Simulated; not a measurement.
Method: DFT PBE, scalar-relativistic, plane waves, PAW. All cells share a 420 eV cutoff and Γ-centred k meshes spaced about 0.3 Å⁻¹ or finer (0.25 for metals, 2π included). No spin polarisation.

Temperature and zero-point effects are left out.

Compare these two cells of Nb3WC4, each relaxed at this level.

1.

```
Nb W C
1.0
     3.15394    0.00000    0.00000
     0.00000    3.15394    0.00000
     0.00000    0.00000    8.89485
Nb W C
3 1 4
Direct
  0.00000 0.00000 0.50000
  0.50000 0.50000 0.75126
  0.50000 0.50000 0.24874
  0.00000 0.00000 0.00000
  0.00000 0.00000 0.75291
  0.00000 0.00000 0.24710
  0.50000 0.50000 0.50000
  0.50000 0.50000 0.00000
```

2.

```
Nb W C
1.0
     1.57607    0.90995   10.28077
    -1.57607    0.90995   10.28077
     0.00000   -1.81989   10.28077
Nb W C
3 1 4
Cartesian
  0.0000 0.0000 7.7346
  0.0000 0.0000 23.1077
  0.0000 0.0000 15.4211
  0.0000 0.0000 0.0000
  0.0000 0.0000 19.3362
  0.0000 0.0000 27.0075
  0.0000 0.0000 11.5061
  0.0000 0.0000 3.8348
```

Question: Which placement of the atoms is lower in energy, and by how much?

Answer: Cell 2 is lower, by 11 meV/atom. The two share one framework of sites and differ in which element sits where. Cell 1 has Nb and W ordered on rock salt sites, space group P4/mmm (No. 123), 11.1 Å³/atom and no gap on its mesh; cell 2 has Nb and W ordered on rock salt sites, space group R-3m (No. 166), 11.1 Å³/atom and no gap. Counting C atoms around Nb and W (those within 1.25 times the shortest such distance or 1.15 times the sum of covalent radii), cell 1 and cell 2 both have Nb 6, W 6. In cell 1, around Nb on a site of symmetry 4/mmm lie 6 C at 2.23–2.25 Å; around W lie 6 C at 2.20–2.23 Å, 8 Nb at 3.14 Å and 4 W at 3.15 Å; around C on a site of symmetry 4mm lie 1 W at 2.20 Å and 5 Nb at 2.23–2.25 Å; 3 more sites not described. In cell 2, around Nb on a site of symmetry 3m lie 6 C at 2.23–2.25 Å and 3 W at 3.13 Å; around W lie 6 C at 2.19 Å and 6 Nb at 3.13 Å; around C on its first site lie 3 W at 2.19 Å and 3 Nb at 2.25 Å; 2 more sites not described. Both come from trial cells of a structure search, whose lowest cell (P6_3/mmc, 11.0 Å³/atom) lies 18 meV/atom below the lower of the two.

The k mesh leaves some 4 meV/atom of noise in the energy of each metallic cell. These runs have no spin–orbit coupling, which can matter for W. Trial moments fell under 0.15 μB along the way in P4/mmm and R-3m; another start might hold them. Cells relaxed within their symmetry can be saddle points.

Wall time of the runs, where recorded: PBE single point (2 runs, 8 atoms), 19 to 25 s each; PBE cell relaxation (3 runs, 8 to 16 atoms), 62 s to 3.5 min each. They ran on one thread of Arm Neoverse V2. Launch command: `dft run input.yaml --threads 1 --pin off --max-ram 2560MiB --backend cpu --events-out ev --progress --plain --runs-dir out`. The times give a sense of scale, and aren't a controlled comparison. The hosts were shared, so the times are rough. The program was a development build.
